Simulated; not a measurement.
Free-standing sheet of Ta2C (a trial structure of the M2X type), relaxed with PBE+D3(BJ):

```yaml
crystal:
  lattice:
    - [3.06681, 0.00000, 0.00000]
    - [-1.53340, 2.65593, 0.00000]
    - [0.00000, 0.00000, 30.00000]
  periodic: [true, true, false]
  atoms:
    - { symbol: Ta, position: [0.33333, 0.66667, 0.54060] }
    - { symbol: Ta, position: [0.66667, 0.33333, 0.45940] }
    - { symbol: C, position: [0.00000, 0.00000, 0.50000] }
```

Level of theory: DFT PBE+D3(BJ), scalar-relativistic, plane waves, PAW. Plane waves to 420 eV, a k mesh through Γ of 15×15×1 on the computed 3-atom cell and Gaussian smearing (0.10 eV); no spin polarisation. The sheet is isolated along c (Coulomb cut-off).

- Band gap on the sampled k points: none (metal)
- Work function: 4.78 eV

Question: What does r2SCAN give at the same atoms (15×15×1 mesh, 500 eV)?

Answer: Band gap on the sampled k points none (metal or semimetal); work function 4.88 eV.

Question: What does PBE+D3(BJ) with spin-orbit coupling give at the same atoms (15×15×1 mesh, 420 eV)?

Answer: Band gap on the sampled k points none (metal or semimetal); work function 4.79 eV.

Spin-orbit coupling is left out, which matters for the bands of heavy elements.

Wall time of the runs with 3 atoms in the input: r2SCAN single point, 32 s; PBE+D3(BJ) single point, 84 s; PBE+D3(BJ) single point with spin-orbit coupling, 2.1 min. They ran on one thread (processor not recorded). The times give a sense of scale, and aren't a controlled comparison. The program was a development build.
